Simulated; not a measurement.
input.yaml

```yaml
crystal:
  lattice:
    - [4.8436716066, 0.0, 0.0]
    - [0.0, 4.8436716066, 0.0]
    - [0.0, 0.0, 4.8436716066]
  atoms:
    - { symbol: Si, position: [0.0, 0.0, 1.0] }
    - { symbol: Si, position: [0.5, 0.5, 0.5] }
    - { symbol: Si, position: [0.25, 1.0, 0.5] }
    - { symbol: Si, position: [0.75, 1.0, 0.5] }
    - { symbol: Si, position: [0.5, 0.25, 0.0] }
    - { symbol: Si, position: [0.5, 0.75, 0.0] }
    - { symbol: Si, position: [0.0, 0.5, 0.25] }
    - { symbol: Si, position: [1.0, 0.5, 0.75] }
hamiltonian:
  xc: r2scan
  pseudopotentials:
    kind: paw
    paw:
      Si: "pseudopotentials/Si.paw"
basis:
  ecutwfc: 500
  fft_grid_basis: typed
kpoints:
  mp_grid: { grid: [7, 7, 7], shift: [0, 0, 0] }
magnetization:
  spin_polarized: false
scf:
  occupations: { method: fermi_dirac, width: 0.1 }
```

Output

```
Engine: dft, x86_64-unknown-linux-gnu
Pseudopotentials: kind: paw
Pseudopotential: Si, paw, valence charge 4, recommended cutoff 500 eV (meta_gga) 
Functional definition: r2SCAN
  parameter k0 = 0.174
  parameter k1 = 0.065
  parameter a1 = 4.9479
  exchange = r2scan_x(k0 = k0, k1 = k1, a1 = a1)
  correlation = r2scan_c
Crystal: 8 atoms, lattice volume = 113.638 Å³
Basis set: ecut = 500 eV, 2897 PW (Γ), exchange–correlation on 144×144×144 points (64 copies of the dense FFT grid, shifted against one another)
Bands: 24, of which v1, the nominal top of the filled ones, is band 16 counted from 1 (15 counted from 0)
Symmetry: 48 space group operations
Space group: Pm-3n (ITA 223), of the structure as read, at distance tolerance 4.8e-5 Å
k-points: 20 of 343
Non-local potential: Si, projectors of the file, l = 0: 2, l = 1: 2, l = 2: 2
PAW form: soft (Blöchl's): semilocal exchange-correlation on the pseudo side does not see the compensation charge
PAW frozen core: Si, regenerated for the run's functional (the file was generated under x = pbe(κ = 0.804, μ = 0.2195149727645171), c = pbe(β = 0.06672455060314922))
PAW one-centre angular grid: Si, 302 points (default); XC on 160 Gauss nodes
Initial density: superposition of atomic densities (neutral atoms: chi_scale 0, normalization atom), corrected by the library's trained network
Initial wavefunctions: pseudopotential atomic-orbital guess
Functional: x = r2scan, c = r2scan; τ floored in thin density (d = 2e-4 eV/Å³)
SCF iter   1: F=—  HF=-5106.097052 eV  |F-HF|=—  |Δ(HF+E_count)|=         —  Δρ=5.84e-3  dr2=3.91e-2  dr2_τ=3.34e-2  ethr=1.77e-3  ⟨swp⟩=6.3  Hψ=2696  notcnv=0
SCF iter   2: F=—  HF=-5106.135277 eV  |F-HF|=—  |Δ(HF+E_count)|=   3.82e-2  Δρ=4.41e-3  dr2=2.27e-2  dr2_τ=3.01e-5  ethr=1.22e-4  ⟨swp⟩=2.2  Hψ=972  notcnv=0
SCF iter   3: F=—  HF=-5106.130981 eV  |F-HF|=—  |Δ(HF+E_count)|=   4.30e-3  Δρ=4.45e-4  dr2=1.90e-4  dr2_τ=7.47e-6  ethr=7.08e-5  ⟨swp⟩=1.0  Hψ=479  notcnv=0
SCF iter   4: F=—  HF=-5106.131080 eV  |F-HF|=—  |Δ(HF+E_count)|=   9.94e-5  Δρ=1.72e-4  dr2=2.61e-5  dr2_τ=1.54e-7  ethr=5.94e-7  ⟨swp⟩=2.0  Hψ=807  notcnv=0
SCF iter   5: F=—  HF=-5106.131108 eV  |F-HF|=—  |Δ(HF+E_count)|=   2.80e-5  Δρ=4.17e-5  dr2=1.50e-6  dr2_τ=9.70e-9  ethr=8.17e-8  ⟨swp⟩=2.0  Hψ=808  notcnv=0
SCF iter   6: F=—  HF=-5106.131109 eV  |F-HF|=—  |Δ(HF+E_count)|=   4.90e-7  Δρ=1.21e-5  dr2=1.33e-7  dr2_τ=1.79e-9  ethr=4.67e-9  ⟨swp⟩=2.6  Hψ=827  notcnv=0
SCF iter   7: F=-5106.131109 eV  HF=-5106.131109 eV  |F-HF|=8.75e-10  |Δ(HF+E_count)|=   3.47e-8  Δρ=3.11e-6  dr2=8.93e-9  dr2_τ=6.75e-11  ethr=3.13e-10  ⟨swp⟩=2.0  Hψ=887  notcnv=0
SCF 1 converged in 7 iterations: F = -5106.131109 eV  dr2 = 8.93e-9
SCF converged after 7 iterations
Free energy (F): -5106.131109 eV
Harris-Foulkes:  -5106.131109 eV  (|F-HF|=8.75e-10)
Internal energy: -5106.037856 eV  (E = F + TS)
E sigma→0 (E₀):  -5106.084482 eV
Entropy (-TS):   -0.093253 eV (-11.657 meV/atom)
Fermi energy:    11.076668 eV
--- Per-component energies (eV) ---
  E_band       = 155.879346
  E_kinetic    = 332.157772
  E_local      = 30.152138  (includes V_loc(G=0)·N_el)
  E_nonlocal   = 194.172957
  E_hartree    = 4.029487
  E_xc         = -418.364647
  E_vxc        = -412.245855  (∫ρ·V_xc dr)
  E_paw        = -4150.995510  (= ΣΔE_a)
  E_vpaw       = -15.135247  (= ΣTr[D̂ρ^β])
  E_aug_tail   = 0.000041  (compensation charges beyond the density's cutoff)
  E_vtau       = 18.718616  (kinetic-family band-sum trace: ∫τ·v_τ [+ j·A + Jᵃ·Aᵃ] dr)
  E_ewald      = -1096.578630
  E_core_change = -0.611464  (= ΣΔE_core)
  E_smearing   = -0.093253  (= −TS)
  E_closure    = -0.000000  (closes the sum)
  Σ components = -5106.131109   (vs F -5106.131109, Δ=0.00e0)
```

The run behind this (8 atoms in its input) needed 5.7 s of wall time on 2 threads (processor not recorded). The program was a development build.
